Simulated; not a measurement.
The cell is TlS as a GaSe-type monolayer; cell and atoms were relaxed with r2SCAN. The sheet's in-plane cell has a = 4.001 Å, b = 4.001 Å (γ = 120.0°), and its outermost atoms lie 5.26 Å apart along the normal. Around Tl lie 3 S at 2.61 Å and 1 Tl at 2.85 Å; around S lie 3 Tl at 2.61 Å.

```cif
data_structure
_symmetry_space_group_name_H-M 'P 1'
_symmetry_Int_Tables_number 1
_cell_length_a 4.0009
_cell_length_b 4.0009
_cell_length_c 33.6548
_cell_angle_alpha 90.000
_cell_angle_beta 90.000
_cell_angle_gamma 120.000
_cell_volume 466.54
loop_
_atom_site_label
_atom_site_type_symbol
_atom_site_fract_x
_atom_site_fract_y
_atom_site_fract_z
_atom_site_occupancy
Tl1 Tl 0.33333 0.66667 0.36912 1
Tl2 Tl 0.33333 0.66667 0.28458 1
S1 S 0.66667 0.33333 0.40505 1
S2 S 0.66667 0.33333 0.24865 1
```
Two periodic directions, a and b.

3 runs of the program on this cell differ in the functional (and in the settings that go with it). Levels are in eV from each run's valence top; v1 is the last filled band, c1 the first empty one.

Run A, mean stress -0.7 N/m (compression positive):

| point | v5 | v3 | v1 | c1 | c2 | c3 |
| --- | --- | --- | --- | --- | --- | --- |
| Γ | -0.77 | -0.66 | -0.06 | 2.05 | 4.15 | 7.14 |
| M | -2.78 | -1.86 | -0.94 | 2.95 | 3.94 | 6.22 |
| K | -3.35 | -1.96 | -1.13 | 3.64 | 4.46 | 5.85 |

Run B, mean stress +1.4 N/m (compression positive):

| point | v5 | v3 | v1 | c1 | c2 | c3 |
| --- | --- | --- | --- | --- | --- | --- |
| Γ | -0.64 | -0.55 | -0.08 | 0.82 | 2.73 | 5.52 |
| M | -2.45 | -1.58 | -0.86 | 1.55 | 2.62 | 4.71 |
| K | -2.97 | -1.63 | -1.08 | 2.15 | 3.15 | 4.38 |

Run C, mean stress 0.0 N/m (compression positive):

| point | v5 | v3 | v1 | c1 | c2 | c3 |
| --- | --- | --- | --- | --- | --- | --- |
| Γ | -0.69 | -0.60 | -0.07 | 1.03 | 3.11 | 5.87 |
| M | -2.54 | -1.65 | -0.89 | 1.76 | 2.87 | 5.10 |
| K | -3.07 | -1.70 | -1.12 | 2.37 | 3.38 | 4.71 |

Problem. Match the runs to PBE, r2SCAN, PBE0.

Solution. A is PBE0, B is PBE, C is r2SCAN. In order of the gap: PBE 0.82, r2SCAN 1.03, PBE0 2.05 eV. The stress vanishes for r2SCAN, which relaxed the cell.

Spin-unpolarised throughout. Whether this structure exists isn't addressed.

Spin-orbit coupling is left out; in compounds of Pb, Bi, Tl or Hg it can lower a gap by up to about 1 eV, split its edges or invert the bands.

The stress of a hybrid is loosely converged in these runs.

The meshes of the hybrids are coarse, so their gaps aren't converged to the digits shown.
